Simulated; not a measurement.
The cell is a 12-atom cell of SnGe3O8 built on the rutile structure (relaxed group Cmmm); cell and atoms were relaxed with r2SCAN. The symmetry is Cmmm (No. 65, orthorhombic); conventional cell a = 6.313 Å, b = 6.407 Å, c = 5.920 Å, 9.98 Å³ an atom. Ge has 6 O at 1.89–1.92 Å; Sn has 6 O at 2.02–2.04 Å; O has 2 Ge at 1.87–1.89 Å and 1 Sn at 2.02 Å; O has 2 Ge at 1.92 Å and 1 Sn at 2.04 Å; Ge has 6 O at 1.87–1.96 Å; O has 3 Ge at 1.90–1.96 Å.

The questions ask for values computed with a PAW code on this geometry. The calculation is spin-unpolarised, and the structure need not be a phase that has been made.

Given (6×6×4 mesh): With PBE the gap is 1.40 eV and direct, at Γ.

(1) Estimate the gap with HSE06 on 4×4×4.

(2) Estimate the gap with PBE0 on 4×4×4.

(3) Relaxed again with PBEsol, is the cell stable at the zone centre, and where do its optical modes lie?

Answers

(1) The HSE06 gap is direct at Γ: 3.27 eV. The gap differs by +1.87 eV from PBE's.

(2) With PBE0 the gap is 3.99 eV and direct, at Γ. The gap differs by +2.59 eV from PBE's.

(3) All optical modes at Γ are real, from 130 to 803 cm⁻¹ without the longitudinal term; this says nothing of other wave vectors. The long-range field leaves the highest mode where it is. By the program's warning the force constants, and with them frequencies and ε⁰, aren't converged on this mesh.

Spin-orbit coupling is left out, which matters wherever the heavy atoms make up the band edges.

The meshes of the hybrids are coarse, so their gaps aren't converged to the digits shown.

For a response run the program warns that the ground state's bands aren't all converged, so ε∞ carries an extra error.

Wall time of the runs: PBE band structure (12 atoms), 9.1 s; PBEsol relaxation (12 atoms), 11 s; r2SCAN relaxation (12 atoms), 11 s; PBE relaxation (12 atoms), 16 s; PBEsol phonon run, 46 s; PBE0 single point (12 atoms), 75 s; HSE06 single point (12 atoms), 81 s. They ran on one NVIDIA H100 GPU, with 2 threads of AMD EPYC 7R13 (Zen 3). This isn't a like-for-like benchmark. The hosts were shared with other jobs. The program was a development build.
